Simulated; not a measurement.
Computed with an electronic-structure code, DFT PBE, scalar-relativistic, plane waves, PAW. All cells share a 420 eV cutoff and Γ-centred k meshes spaced at most about 0.3 Å⁻¹ (about 0.25 or finer for metals, 2π included). No spin polarisation.

All energies are static (0 K, no zero-point motion).

Problem. Order these relaxed structures of GaS2 by energy, lowest first, with the energy over the lowest of them.
A.

```cif
data_structure
_symmetry_space_group_name_H-M 'P4/mmm'
_symmetry_Int_Tables_number 123
_cell_length_a 4.0481
_cell_length_b 4.0481
_cell_length_c 3.5147
_cell_angle_alpha 90.000
_cell_angle_beta 90.000
_cell_angle_gamma 90.000
_cell_volume 57.59
loop_
_atom_site_label
_atom_site_type_symbol
_atom_site_symmetry_multiplicity
_atom_site_Wyckoff_symbol
_atom_site_fract_x
_atom_site_fract_y
_atom_site_fract_z
_atom_site_occupancy
Ga1 Ga 1 a 0.00000 0.00000 0.00000 1
S1 S 2 e 0.50000 0.00000 0.50000 1
```

B.

```cif
data_structure
_symmetry_space_group_name_H-M 'I4/mcm'
_symmetry_Int_Tables_number 140
_cell_length_a 5.8911
_cell_length_b 5.8911
_cell_length_c 6.8148
_cell_angle_alpha 90.000
_cell_angle_beta 90.000
_cell_angle_gamma 90.000
_cell_volume 236.51
loop_
_atom_site_label
_atom_site_type_symbol
_atom_site_symmetry_multiplicity
_atom_site_Wyckoff_symbol
_atom_site_fract_x
_atom_site_fract_y
_atom_site_fract_z
_atom_site_occupancy
Ga1 Ga 4 a 0.00000 0.00000 0.25000 1
S1 S 8 h 0.12185 0.62185 0.00000 1
```

Solution. B (0 meV/atom), A (286 meV/atom). Forms: B I4/mcm; A P4/mmm. Counting S atoms around Ga (those within 1.25 times the shortest such distance or 1.15 times the sum of covalent radii, 1.27 where that leaves under three; the shortest distance is added where it exceeds 1.18 times the sum of covalent radii): B has Ga 8 from 2.9 Å; A has Ga 8 from 2.7 Å. B holds S–S pairs (shortest 2.03 Å); in A the shortest S–S distance is 2.86 Å. Both come from invented guesses. The lowest form computed isn't among them: it has space group P-3m1 (No. 164), 23.4 Å³/atom and lies 97 meV/atom below the best shown.

In P4/mmm an odd number of electrons in the primitive cell allows no gap without spin; a larger cell or a magnetic state could open one. Cells relaxed within their symmetry can be saddle points. Some candidate types were left out of the draw beforehand, so a known form may be missing.
